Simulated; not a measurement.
Structure: CsCl (honeycomb monolayer), at its r2SCAN minimum. The sheet's in-plane cell has a = 5.708 Å, b = 5.708 Å (γ = 120.0°), and its outermost atoms lie 0.00 Å apart along the normal. Around Cs lie 3 Cl at 3.30 Å; around Cl lie 3 Cs at 3.30 Å.

```cif
data_structure
_symmetry_space_group_name_H-M 'P 1'
_symmetry_Int_Tables_number 1
_cell_length_a 5.7080
_cell_length_b 5.7080
_cell_length_c 24.6000
_cell_angle_alpha 90.000
_cell_angle_beta 90.000
_cell_angle_gamma 120.000
_cell_volume 694.12
loop_
_atom_site_label
_atom_site_type_symbol
_atom_site_fract_x
_atom_site_fract_y
_atom_site_fract_z
_atom_site_occupancy
Cs1 Cs 0.33333 0.66667 0.33343 1
Cl1 Cl 0.66667 0.33333 0.33324 1
```
Two periodic directions, a and b.

The questions ask for values computed with a PAW code on this geometry. The calculation is non-magnetic, and the structure need not be a phase that has been made.

Given (6×6×1 mesh): PBE gives an indirect gap of 4.36 eV, from K to Γ; the least direct gap is 4.47 eV at Γ.

**Question.** How does the gap change from PBE to LDA (6×6×1)?

**Answer.** The LDA gap is indirect, 4.40 eV (K to Γ), below the direct gap of 4.50 eV at Γ. The gap differs by +0.04 eV from PBE's.

**Question.** What does PBE+SOC give for the gap (6×6×1 mesh)?

**Answer.** With PBE+SOC the valence top lies at K and the conduction bottom at Γ, 4.34 eV higher; the smallest vertical gap, at Γ, is 4.47 eV. The gap differs by -0.02 eV from PBE's.

**Question.** Estimate the gap with r2SCAN on 6×6×1.

**Answer.** With r2SCAN the valence top lies at K and the conduction bottom at Γ, 5.16 eV higher; the smallest vertical gap, at Γ, is 5.29 eV. The gap differs by +0.80 eV from PBE's.

**Question.** How does the gap change from PBE to HSE06 (6×6×1)?

**Answer.** With HSE06 the valence top lies at K and the conduction bottom at Γ, 5.47 eV higher; the smallest vertical gap, at Γ, is 5.60 eV. The gap differs by +1.11 eV from PBE's.

Only the levels marked +SOC include spin-orbit coupling.

Set aside, since their points miss a band edge that the other levels read or their mesh is too coarse: LC-ωPBE, Hartree-Fock.

Cost: 7 timed runs behind this (inputs of 2 atoms) took 3.8 to 52 s of wall time each (median 12 s), on 2 threads of AMD EPYC 7R13 (Zen 3), plus one NVIDIA H100 GPU for 4 of the runs. Of these: LDA single point, 3.8 s on 2 threads; PBE band structure, 7.5 s on 2 threads; r2SCAN relaxation, 12 s on one NVIDIA H100 GPU, with 2 threads; r2SCAN single point, 13 s on 2 threads; PBE relaxation, 34 s on one NVIDIA H100 GPU, with 2 threads; HSE06 single point, 52 s on one NVIDIA H100 GPU, with 2 threads. The times give a sense of scale, and aren't a controlled comparison. The hosts were shared, and the program was a development build.
